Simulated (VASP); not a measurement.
# CaB4 (I4/mmm) in VASP: reference runs

How does CaB4 come out in PBE? The cell is run as given.

All numbers are computed with VASP 6.6.1; they aren't measurements. Logs are shortened: lines on timing, memory, paths and dates and some standing lists are left out, and cuts for length are marked.

**1. The crystal as given**

The structure is tetragonal, space group I4/mmm (No. 139). Conventional cell: a = 6.169 Å, b = 6.169 Å, c = 2.890 Å, α = 90.00°, β = 90.00°, γ = 90.00°. Around Ca (site symmetry 4/mmm) lie 8 B at 2.67 Å and 2 Ca at 2.89 Å. Around B (site symmetry m2m) lie 5 B at 1.68 to 1.87 Å.

The cell was built by a generator and needn't be a form met in nature.

**2. Single point, PBE**

Contents of INCAR:

```
PREC = Accurate ; ENCUT = 520
EDIFF = 1E-7 ; ISMEAR = -1
SIGMA = 0.05 ; LREAL = F
LASPH = T ; NELM = 80
ALGO = Normal ; ISIF = 2
LWAVE = F ; LCHARG = F
GGA = PE ; NBANDS = 19
```

Contents of KPOINTS:

```
regular mesh
0
Gamma
  10 10 10
```

Contents of POSCAR:

```
CaB4
1.0
   -3.0843200000      3.0843200000      1.4448500000
    3.0843200000     -3.0843200000      1.4448500000
    3.0843200000      3.0843200000     -1.4448500000
Ca B
1 4
Direct
    0.0000000000      0.0000000000      0.0000000000
    0.5000000000      0.1365600000      0.6365600000
    0.1365600000      0.5000000000      0.6365600000
    0.5000000000      0.8634400000      0.3634400000
    0.8634400000      0.5000000000      0.3634400000
```

Potentials or basis: VASP PAW PBE potentials, release 64 (Ca_sv, B).

Started as:

```sh
$ cat potpaw_PBE.64/Ca_sv/POTCAR potpaw_PBE.64/B/POTCAR > POTCAR
$ mpirun -np 1 vasp_std > vasp.out
```

OUTCAR:

```text
PREC = Accurate
   ENCUT = 520
   EDIFF = 1E-7
   ISMEAR = -1
   LREAL = F
   LASPH = T
   NELM = 80
   ISIF = 2
   GGA = PE

 ion  position               nearest neighbor table
   1  0.000  0.000  0.000-   5 2.67   4 2.67   2 2.67   3 2.67   5 2.67   4 2.67   2 2.67   3 2.67

   2  0.500  0.137  0.637-   4 1.68   5 1.87   5 1.87   3 1.87   3 1.87   1 2.67   1 2.67
   3  0.137  0.500  0.637-   5 1.68   4 1.87   4 1.87   2 1.87   2 1.87   1 2.67   1 2.67
   4  0.500  0.863  0.363-   2 1.68   3 1.87   3 1.87   5 1.87   5 1.87   1 2.67   1 2.67
   5  0.863  0.500  0.363-   3 1.68   2 1.87   2 1.87   4 1.87   4 1.87   1 2.67   1 2.67

  LATTYP: Found a body centered tetragonal cell.
 ALAT       =     6.1686400000
 C/A-ratio  =     0.4684500960

  Lattice vectors:

 A1 = (  -3.0843200000,   3.0843200000,   1.4448500000)
 A2 = (   3.0843200000,  -3.0843200000,   1.4448500000)
 A3 = (   3.0843200000,   3.0843200000,  -1.4448500000)

Analysis of symmetry for initial positions (statically):
=====================================================================
 Subroutine PRICEL returns:
 Original cell was already a primitive cell.

 Routine SETGRP: Setting up the symmetry group for a
 body centered tetragonal supercell.

 Subroutine GETGRP returns: Found 16 space group operations
 (whereof 16 operations were pure point group operations)
 out of a pool of 16 trial point group operations.

The static configuration has the point symmetry D_4h.

Analysis of symmetry for dynamics (positions and initial velocities):
=====================================================================
 Subroutine PRICEL returns:
 Original cell was already a primitive cell.

 Routine SETGRP: Setting up the symmetry group for a
 body centered tetragonal supercell.

 Subroutine GETGRP returns: Found 16 space group operations
 (whereof 16 operations were pure point group operations)
 out of a pool of 16 trial point group operations.

The dynamic configuration has the point symmetry D_4h.

 Subroutine INISYM returns: Found 16 space group operations
 (whereof 16 operations are pure point group operations),
 and found     1 'primitive' translations

----------------------------------------------------------------------------------------

                                     Primitive cell

  volume of cell :      54.9796

  direct lattice vectors                    reciprocal lattice vectors
    -3.084320000  3.084320000  1.444850000     0.000000000  0.162110287  0.346056684
     3.084320000 -3.084320000  1.444850000     0.162110287  0.000000000  0.346056684
     3.084320000  3.084320000 -1.444850000     0.162110287  0.162110287  0.000000000

  length of vectors
     4.594959330  4.594959330  4.594959330     0.382145226  0.382145226  0.229258566

  position of ions in fractional coordinates (direct lattice)
     0.000000000  0.000000000  0.000000000
     0.500000000  0.136560000  0.636560000
     0.136560000  0.500000000  0.636560000
     0.500000000  0.863440000  0.363440000
     0.863440000  0.500000000  0.363440000

  ion indices of the primitive-cell ions
   primitive index   ion index
                 1           1
                 2           2
                 3           3
                 4           4
                 5           5

----------------------------------------------------------------------------------------

 KPOINTS: regular mesh

Automatic generation of k-mesh.
 Grid dimensions read from file:
 generate k-points for:   10   10   10

 Generating k-lattice:

  Cartesian coordinates                     Fractional coordinates (reciprocal lattice)
     0.000000000  0.016211029  0.034605668     0.100000000  0.000000000  0.000000000
     0.016211029  0.000000000  0.034605668     0.000000000  0.100000000  0.000000000
     0.016211029  0.016211029  0.000000000     0.000000000  0.000000000  0.100000000

  Length of vectors
     0.038214523  0.038214523  0.022925857

  Shift w.r.t. Gamma in fractional coordinates (k-lattice)
     0.000000000  0.000000000  0.000000000

 Subroutine IBZKPT returns following result:
 ===========================================

 Found    102 irreducible k-points:

 Following reciprocal coordinates:
            Coordinates               Weight
  0.000000  0.000000  0.000000      1.000000
  0.100000  0.000000 -0.000000      8.000000
  0.200000  0.000000 -0.000000      8.000000
  0.300000 -0.000000  0.000000      8.000000
  0.400000 -0.000000  0.000000      8.000000
  0.500000 -0.000000  0.000000      4.000000
[... 16 lines left out ...]
  0.300000  0.300000  0.000000      8.000000
  0.400000  0.300000  0.000000     16.000000
 [... further k-points ...]
   k-points           NKPTS =    102   k-points in BZ     NKDIM =    102   number of bands    NBANDS=     19
   number of dos      NEDOS =    301   number of ions     NIONS =      5
   total plane-waves  NPLWV =  46656
   dimension x,y,z NGX =    36 NGY =   36 NGZ =   36
   dimension x,y,z NGXF=    72 NGYF=   72 NGZF=   72
   ions per type =               1   4
   NGX,Y,Z   is equivalent  to a cutoff of  13.02, 13.02, 13.02 a.u.
   NGXF,Y,Z  is equivalent  to a cutoff of  26.05, 26.05, 26.05 a.u.
 SYSTEM =  unknown system
   PREC   = accura    normal or accurate (medium, high low for compatibility)
   ISTART =      0    job   : 0-new  1-cont  2-samecut
   ICHARG =      2    charge: 1-file 2-atom 10-const
   ISPIN  =      1    spin polarized calculation?
   LNONCOLLINEAR =      F non collinear calculations
   LSORBIT =      F    spin-orbit coupling
   LASPH  =      T    aspherical Exc in radial PAW
   ENCUT  =  520.0 eV  38.22 Ry    6.18 a.u.   8.54  8.54  8.54*2*pi/ulx,y,z
   NELM   =     80;   NELMIN=  2; NELMDL= -5     # of ELM steps
   EDIFF  = 0.1E-06   stopping-criterion for ELM
   LREAL  =      F    real-space projection
   EDIFFG = 0.1E-05   stopping-criterion for IOM
   NSW    =      0    number of steps for IOM
   IBRION =     -1    ionic relax: 0-MD 1-quasi-New 2-CG
   NFREE  =      0    steps in history (QN), initial steepest desc. (CG)
   ISIF   =      2    stress and relaxation
   ISYM   =      2    0-nonsym 1-usesym 2-fastsym
   POTIM  = 0.5000    time-step for ionic-motion
   TEBEG  =    0.0;   TEEND  =   0.0 temperature during run
   PSTRESS=    0.0 pullay stress
   NELECT =      22.0000    total number of electrons
   NUPDOWN=      -1.0000    fix difference up-down
   EMIN   =  10.00;   EMAX   =-10.00  energy-range for DOS
   EFERMI =   0.00;   METHOD = LEGACY
   ISMEAR =    -1;   SIGMA  =   0.05  broadening in eV -4-tet -1-fermi 0-gaus
   EFERMI_NEDOS =   21; number of points for ismear=-14 and -15
   IALGO  =     38    algorithm
   IMIX   =      4    mixing-type and parameters
     AMIX     =   0.40;   BMIX     =  1.00
     AMIX_MAG =   1.60;   BMIX_MAG =  1.00
  volume/ion in A,a.u.               =      11.00        74.20
  Fermi-wavevector in a.u.,A,eV,Ry     =   1.206374  2.279716 19.801068  1.455337
  Thomas-Fermi vector in A             =   2.342043
   LORBIT       =      0    0 simple, 1 ext, 2 COOP (PROOUT), +10 PAW based schemes
   GGA     = PE    functional components
   LHFCALC =     F    Hartree Fock is set to
   AEXX    =    0.0000 exact exchange contribution
   IVDW    =     0    specifies the selected vdW correction
   LEPSILON=     F    determine dielectric tensor
   LRPA    =     F    only Hartree local field effects (RPA)
 non-spin polarized calculation
  energy-cutoff  :      520.00
  volume of cell :       54.98
 maximum number of plane-waves:      1537
 NGX is ok and might be reduce to    36
   NGX = 17   NGY = 17   NGZ = 17

 number of electron      22.0000001 magnetization

 Free energy of the ion-electron system (eV)
  ---------------------------------------------------
  ext. energy  EPLUGINS =         0.00000000
  ---------------------------------------------------
  free energy    TOTEN  =       -25.31531172 eV

  energy without entropy =      -25.30491848  energy(sigma->0) =      -25.31011510

 E-fermi :   4.7172     XC(G=0): -10.7424

 val. band max:        4.7075467312   @ k =  -0.4000   0.2000   0.1000
 cond. band min:       4.7236263946   @ k =   0.4000   0.4000   0.0000
 fundamental gap:      0.0160796634
 Fermi energy:         4.7171684057

 k-point     1 :       0.0000    0.0000    0.0000
  band No.  band energies     occupation
      1     -34.8350      2.00000
      2     -15.9309      2.00000
      3     -15.9309      2.00000
      4     -15.3924      2.00000
      5     -10.5038      2.00000
      6      -1.2435      2.00000
[... 11 lines left out ...]
     18      11.5250      0.00000
     19      12.7926      0.00000

 k-point     2 :       0.1000    0.0000   -0.0000
  band No.  band energies     occupation
      1     -34.8190      2.00000
      2     -15.9160      2.00000
      3     -15.9151      2.00000
      4     -15.5137      2.00000
      5     -10.3553      2.00000
      6      -1.3323      2.00000
[... 11 lines left out ...]
     18      11.5232      0.00000
     19      12.3997      0.00000

 k-point     3 :       0.2000    0.0000   -0.0000
  band No.  band energies     occupation
      1     -34.7767      2.00000
      2     -15.8768      2.00000
      3     -15.8733      2.00000
      4     -15.8198      2.00000
      5      -9.9177      2.00000
      6      -2.0147      2.00000
[... 11 lines left out ...]
     18      11.7019      0.00000
     19      12.1841      0.00000

 k-point     4 :       0.3000   -0.0000    0.0000
  band No.  band energies     occupation
      1     -34.7238      2.00000
      2     -16.1813      2.00000
      3     -15.8244      2.00000
      4     -15.8207      2.00000
      5      -9.2070      2.00000
      6      -3.8552      2.00000
[... 407 lines left out ...]
     18      11.0262      0.00000
     19      12.2085      0.00000

 k-point    23 :       0.3000    0.3000    0.0000
  band No.  band energies     occupation
      1     -34.6800      2.00000
      2     -16.4592      2.00000
      3     -15.7928      2.00000
      4     -15.7772      2.00000
      5      -8.1493      2.00000
      6      -5.5958      2.00000
[... 11 lines left out ...]
     18      11.4641      0.00000
     19      11.5054      0.00000

 k-point    24 :       0.4000    0.3000    0.0000
  band No.  band energies     occupation
      1     -34.7231      2.00000
      2     -16.1804      2.00000
      3     -15.8533      2.00000
      4     -15.8178      2.00000
      5      -9.0768      2.00000
      6      -3.9073      2.00000
[... 11 lines left out ...]
     18      11.1865      0.00000
     19      11.5821      0.00000

 [... further k-points ...]

------------------------ aborting loop because EDIFF is reached ----------------------------------------

  FORCE on cell =-STRESS in cart. coord.  units (eV):
  Direction    XX          YY          ZZ          XY          YZ          ZX
  --------------------------------------------------------------------------------------
  -------------------------------------------------------------------------------------
  Total        0.1910050      0.1910050     -0.1170996      0.0000000     -0.0000000      0.0000000
  in kB        5.5661333      5.5661333     -3.4124363      0.0000000     -0.0000000      0.0000000
  external PRESSURE =       2.5732767 kB  Pullay stress =       0.0000000 kB

 VOLUME and BASIS-vectors are now :
 -----------------------------------------------------------------------------
  energy-cutoff  :      520.00
  volume of cell :       54.98
      direct lattice vectors                 reciprocal lattice vectors
    -3.084320000  3.084320000  1.444850000     0.000000000  0.162110287  0.346056684
     3.084320000 -3.084320000  1.444850000     0.162110287  0.000000000  0.346056684
     3.084320000  3.084320000 -1.444850000     0.162110287  0.162110287  0.000000000

 POSITION                                       TOTAL-FORCE (eV/Angst)
 -----------------------------------------------------------------------------------
      0.00000      0.00000      0.00000        -0.000000      0.000000      0.000000
      0.84239      3.08432      0.00000         0.001307      0.000000      0.000000
      3.08432      0.84239      0.00000        -0.000000      0.001307      0.000000
      2.24193      0.00000      1.44485        -0.001307      0.000000     -0.000000
      0.00000      2.24193      1.44485        -0.000000     -0.001307     -0.000000
 -----------------------------------------------------------------------------------
    total drift:                               -0.000000      0.000000      0.000000

  FREE ENERGIE OF THE ION-ELECTRON SYSTEM (eV)
  ---------------------------------------------------
  free  energy   TOTEN  =       -25.3153117225 eV

  energy  without entropy=      -25.3049184791  energy(sigma->0) =      -25.31011510
```

Run time: 65 s. Hardware: 1 thread of Intel Xeon 6975P-C (Granite Rapids), shared host; peak memory 0.25 GiB.

What came out:

| Item | Value |
| --- | --- |
| Free energy | -25.3153 eV |
| Pressure | 0.3 GPa |
| Band gap on the k mesh | none (metal or under the smearing width) |

Stress tensor (GPa, compression positive):
```
 0.56  0.00  0.00
 0.00  0.56  0.00
 0.00  0.00 -0.34
```

Levels at points of the mesh, in eV from the Fermi level:
```
           k point  band 8  band 9  band 10  band 11  band 12  band 13  band 14  band 15
(0.00, 0.00, 0.00)   -4.89   -3.96    -3.23    -0.90     2.70     3.24     3.24     3.49
(0.50, 0.00, 0.00)   -4.53   -3.54    -2.99    -1.58     0.45     2.88     2.95     4.09
(0.50, 0.50, 0.00)   -4.08   -3.32    -0.70     0.20     0.40     3.07     3.96     4.23
(0.50, 0.50, 0.50)   -4.10   -3.07    -1.43     0.87     1.71     4.33     4.34     4.34
```
